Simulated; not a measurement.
The cell of ErB₂ is invented: random cell by space group and Wyckoff sites (P1, No. 1). The dimensions are guesses.

```cif
data_structure
_symmetry_space_group_name_H-M 'P 1'
_symmetry_Int_Tables_number 1
_cell_length_a 4.5316
_cell_length_b 4.5650
_cell_length_c 4.5724
_cell_angle_alpha 94.966
_cell_angle_beta 90.974
_cell_angle_gamma 105.429
_cell_volume 90.76
loop_
_atom_site_label
_atom_site_type_symbol
_atom_site_fract_x
_atom_site_fract_y
_atom_site_fract_z
_atom_site_occupancy
Er1 Er 0.07509 0.12163 0.43408 1
Er2 Er 0.64322 0.32540 0.69295 1
B1 B 0.00921 0.71347 0.76281 1
B2 B 0.40267 0.29460 0.18472 1
B3 B 0.23563 0.74935 0.47129 1
B4 B 0.97251 0.76712 0.47729 1
```

All numbers below come from DFT PBE, scalar-relativistic, plane waves, PAW, and for the lanthanide a 4f-in-core norm-conserving potential. Cutoff 770 eV, Gaussian smearing, Γ-centred meshes. Cell and atoms relax first on a coarse mesh, the cell is then made exact in the group found at 0.06 to 0.08 Å, and last on a converged mesh; the steps can't lower the symmetry of their start. No spin polarisation.

A guess keeps its type if space group and coordination stay and the shape of the cell changes little (axis ratios within about 15 %, angles within 6°); the volume may change.

**Question.** Will the relaxed cell still be of the starting type?

**Answer.** It doesn't keep its type. The symmetry goes from P1 (No. 1) to Cmcm (No. 63). The volume per atom shrinks by 11.0 %, from 15.1 to 13.5 Å³. The shortest distance goes from 1.22 Å (B–B) to 1.66 Å (B–B). Counting neighbours within 15 % of an atom's shortest distance, the start has B 1/2, Er 1 and the end B 2, Er 9. In detail, at the end around Er lie 9 B at 2.67–2.68 Å; B on a site of symmetry m2m is surrounded by 2 B at 1.66 Å and 5 Er at 2.67–2.68 Å; around B on a site of symmetry 2/m lie 2 B at 1.66 Å, 2 B at 1.91 Å and 4 Er at 2.67 Å.

Space group Cmcm (No. 63). a = 3.728 Å, b = 11.365 Å, c = 3.813 Å, α = 90.00°, β = 90.00°, γ = 90.00°
| atom | site | symmetry | x | y | z |
| --- | --- | --- | --- | --- | --- |
| Er | 4c | m2m | 0.5000 | 0.6455 | 0.7500 |
| B | 4c | m2m | 0.5000 | 0.8809 | 0.7500 |
| B | 4b | 2/m.. | 0.5000 | 0.0000 | 0.0000 |

The zero of energy is the elements' standard structures at the same level; no fitted shifts are applied.

**Question.** At what energy does it end?

**Answer.** −0.39 eV/atom.

The last run used a 10×10×8 mesh (in the run's order of axes) for its 6-atom cell and Gaussian smearing of 0.10 eV. Symmetry constrained the relaxation, so the result can be a saddle point. Another cell of the same search, in P6/mmm, lies 241 meV/atom lower, so this cell isn't the stable form at this level.

The lanthanide is trivalent by construction, without f bands, f moments or other valences. The reference runs of the other elements, and any phases without the lanthanide, used 420 eV, which shifts energies against them by under 10 meV/atom. The lanthanide's reference is the lowest of its hcp, dhcp and fcc cells.

In counts of neighbours, a slash parts the counts of unlike sites.

Run times: 4 of the runs behind this (inputs of 3 to 6 atoms; 1 unconverged or failed) lasted 40 s to 5.1 min of wall time each, on one thread of Arm Neoverse V2. Launch command: `dft run input.yaml --threads 1 --pin off --max-ram 2816MiB --backend cpu --events-out ev --progress --plain --runs-dir out`. The hosts were shared, and the program was a development build.
